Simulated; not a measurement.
**Zn₅O₃ under compression: one row to predict**

The cell was found from a proposed guess, not taken from experiment.

All numbers below come from DFT PBE, scalar-relativistic, plane waves, PAW. Plane waves to 420 eV, a 12×12×4 mesh through Γ for the 8-atom cell and 0.10 eV Gaussian smearing; no spin polarisation.

```yaml
crystal:
  lattice:
    - [3.20625, 0.00000, 0.00000]
    - [-1.60312, 2.77669, 0.00000]
    - [0.00000, 0.00000, 12.18789]
  atoms:
    - { symbol: Zn, position: [0.00000, 0.00000, 0.43373] }
    - { symbol: Zn, position: [0.33333, 0.66667, 0.66195] }
    - { symbol: Zn, position: [0.33333, 0.66667, 0.21140] }
    - { symbol: Zn, position: [0.00000, 0.00000, 0.98939] }
    - { symbol: Zn, position: [0.66667, 0.33333, 0.83591] }
    - { symbol: O, position: [0.33333, 0.66667, 0.37263] }
    - { symbol: O, position: [0.00000, 0.00000, 0.59502] }
    - { symbol: O, position: [0.00000, 0.00000, 0.15097] }
```

The cell was set to several volumes, with shape and atoms relaxed at each where symmetry leaves them free. Pressure is positive in compression, and energies count from the lowest row. No row has a gap on its mesh.

```tsv
row	V (Å³/atom)	P (GPa)	ΔE (meV/atom)
1	11.936	14.42	65.6
2	12.343	9.94	34.8
3	12.749	?	?
4	13.156	2.79	3.4
5	13.563	0.01	0.0
6	13.970	-2.32	3.1
7	14.377	-4.23	11.4
8	14.920	-6.24	29.3
```

Question: Find B = −V·ΔP/ΔV from rows 4 and 6 and from rows 1 and 2, and from the two its slope B′ and its value B0 at zero pressure.

Answer: Rows 4 and 6 give −(13.156 + 13.970)/2 × (-2.32 − (2.79))/(13.970 − 13.156) = 85.1 GPa at a mean pressure of 0.24 GPa. Rows 1 and 2 give −(11.936 + 12.343)/2 × (9.94 − (14.42))/(12.343 − 11.936) = 133.6 GPa at a mean pressure of 12.18 GPa. So B′ = (133.6 − 85.1)/(12.18 − (0.24)) = 4.06 and B0 = 85.1 − 4.06 × (0.24) = 84.1 GPa. A third-order Birch–Murnaghan fit to all the energies gives B0 = 83.7 GPa and B′ = 4.8.

Question: Estimate the pressure and energy of row 3.

Answer: From row 5, V0 = 13.563 × (1 + (0.01)/84.1) = 13.565 Å³/atom. Murnaghan's form P = (B0/B′)·[(V0/V)^B′ − 1] gives (84.1/4.06) × [(13.565/12.749)^4.06 − 1] = 5.93 GPa; the computed pressure is 6.09 GPa, so the estimate is off by -0.16 GPa. The work of compression from row 4, with the mean of the two pressures, gives ΔE = 3.4 + (5.93 + 2.79)/2 × (13.156 − 12.749)/160.2 × 1000 = 14.5 meV/atom (1 eV/Å³ = 160.2 GPa); the computed value is 14.6 meV/atom.

All volumes keep the k mesh of the relaxed cell. A later test with randomly moved atoms came back to the same energy, though modes that don't fit the test's cell weren't probed.

The coordinates describe wurtzite-like ZnO layers separated by zinc-rich layers with direct Zn–Zn contacts. With more zinc than oxide ions can oxidise to Zn(II), the surplus valence electrons probably occupy broad Zn s–p bands in those contacts, which fits the absence of a gap at every volume. The metallic layers are also the likely soft part of the structure, since zinc metal is more compressible than ZnO; layer spacings under pressure would test this.

The stiffening on compression reflects the steep rise of short-range repulsion as ions and filled shells are pushed together. B′ itself normally falls with pressure, so the slope of 4.06, averaged over a wide interval, lies below the fitted zero-pressure value of 4.8. This largely explains why the Murnaghan estimate for row 3 is too low in pressure, while the energy, integrated over a short step from a known point, hardly suffers. The energy minimum in volume doesn't show that the compound would resist separation into Zn and ZnO.

Wall time of the runs with 8 atoms in the input, where recorded: PBE cell relaxation (2 runs), 59 s to 3.1 min each; PBE fixed-volume relaxation (7 runs), 3.4 to 5 min each. They ran on one thread of Arm Neoverse V2. Launch command: `dft run input.yaml --threads 1 --pin off --max-ram 2560MiB --backend cpu --events-out ev --progress --plain --runs-dir out`. The times give a sense of scale, and aren't a controlled comparison. The hosts were shared with other jobs. The program was a development build.
